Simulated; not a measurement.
Si₂F: forces and stress of a distorted cell

This is generated Si₂F built from a small cell holding one bonded unit and then distorted.

Full-potential LAPW; functional PBE; scalar relativity, no spin–orbit coupling, point nuclei. 2×2×2 (half-step shift) k-points (coarse, not zone-converged), Fermi–Dirac occupations at kT = 0.15 eV. For a metal, stress, forces and moments on so few k-points can be far from the converged ones. No spin polarisation. The cell's electron count is odd, so a run with spin could end lower. Labels count atoms in the order given.

```xyz
3
Lattice="-3.0754 2.8321 2.8676 3.0237 -2.9828 2.9665 3.0692 2.9766 -3.0183" Properties=species:S:1:pos:R:3 pbc="T T T"
Si    1.3032    0.7113    1.1111
F     1.2330   -0.2683   -0.2537
Si    0.8234    0.7810    2.9121
```

Forces (eV/Å): Si1 (2.230, -1.346, -9.586); F2 (0.073, 0.787, 0.869); Si3 (-2.302, 0.559, 8.717).

Stress xx yy zz yz xz xy in GPa, positive in compression: 0.57 -2.70 22.87 -0.18 -5.83 -0.78.

| Quantity | Value |
| --- | --- |
| All-electron E − TS, for this scheme | -18498.295 eV |
| Pressure | 6.91 GPa |
| Largest force | 9.933 eV/Å |

## SiF: forces and stress of a distorted cell

Cell: SiF placed on the sites of the rock-salt structure (cell doubled) (a generated, not necessarily known, phase), then sheared and rattled, one atom being moved towards a neighbour.

Same method, mesh 1×3×3, Γ-centred. Spin-restricted. Holes or spare electrons on the non-metal atoms can carry spin, which this run forbids.

```
CELL_PARAMETERS angstrom
-4.66559 0.08598 4.71802
0.07597 2.60003 2.47797
-2.49375 2.64203 -0.11797
ATOMIC_POSITIONS crystal
Si 0.63918 0.49708 0.16252
F 0.99855 0.88010 0.73869
Si 0.13196 0.55792 0.06309
F 0.40991 0.98612 0.57071
```

Question: Give the forces on the atoms and the pressure.

Answer: 
| atom | Fx (eV/Å) | Fy (eV/Å) | Fz (eV/Å) |
| --- | --- | --- | --- |
| Si1 | -0.306 | 0.377 | -0.152 |
| F2 | 6.754 | -0.435 | 1.294 |
| Si3 | -6.658 | 0.273 | -1.030 |
| F4 | 0.211 | -0.215 | -0.113 |

Stress tensor (GPa, compression positive):
```
36.50 -1.97  9.06
-1.97 -0.08 -0.32
 9.06 -0.32  4.77
```

| Property | Result |
| --- | --- |
| All-electron E − TS, for this scheme | -21217.772 eV |
| Pressure | 13.73 GPa |
| Largest force | 6.891 eV/Å |

# Single point on SiF₂

Cell: model SiF₂ in a small cell holding one bonded unit, strained and with atoms displaced.

Computed with an electronic-structure code, DFT, PBE, all-electron full-potential LAPW, scalar-relativistic valence, Dirac core shells, point nucleus. 2×2×2 (half-step shift) k-points (coarse, not zone-converged), Fermi–Dirac occupations at kT = 0.15 eV. In metals such a mesh can move stress, forces and moments by their own size. Spin-restricted. Loosely bonded atoms or small units may carry spin, which this run forbids.

Lattice in Å, fractional positions:
```yaml
crystal:
  lattice:
    - [0.00695, 2.79434, 2.74615]
    - [2.92275, -0.05596, 2.80907]
    - [2.98511, 2.91962, -0.11833]
  atoms:
    - { symbol: Si, position: [0.70038, 0.57554, 0.28146] }
    - { symbol: F, position: [0.17725, 0.70748, 0.84604] }
    - { symbol: F, position: [0.28834, 0.30162, 0.59313] }
```

Question: What forces and pressure does this calculation give?

Answer: 
Forces in eV/Å:
```
Si1   0.125 -0.063 -0.590
F2    1.861  0.654 -1.023
F3   -1.986 -0.591  1.613
```

Stress xx yy zz yz xz xy in GPa, positive in compression: 12.05 -2.82 -8.62 -3.97 14.16 2.61.

- Pressure: 0.20 GPa
- Largest force: 2.626 eV/Å

# Single point on SiF

System: artificial SiF built from a small cell holding one bonded unit and then distorted.

Method as above, mesh 3×3×3, Γ-centred. The run is spin-unpolarised. The cell's electron count is odd, so a run with spin could end lower.

```xyz
2
Lattice="-1.9252 1.9185 2.0448 1.8452 -1.7695 1.8158 2.0447 1.8890 -1.8958" Properties=species:S:1:pos:R:3 pbc="T T T"
Si   -0.4542    0.9641    0.8326
F    -1.9836    1.0756    1.0470
```

Forces in eV/Å:
```
Si1   2.937 -0.011 -0.683
F2   -2.937  0.011  0.683
```

Stress xx yy zz yz xz xy in GPa, positive in compression: 61.10 15.05 19.99 1.32 -12.44 -0.33.

```
Pressure      : 32.05 GPa
Largest force : 3.015 eV/Å
```
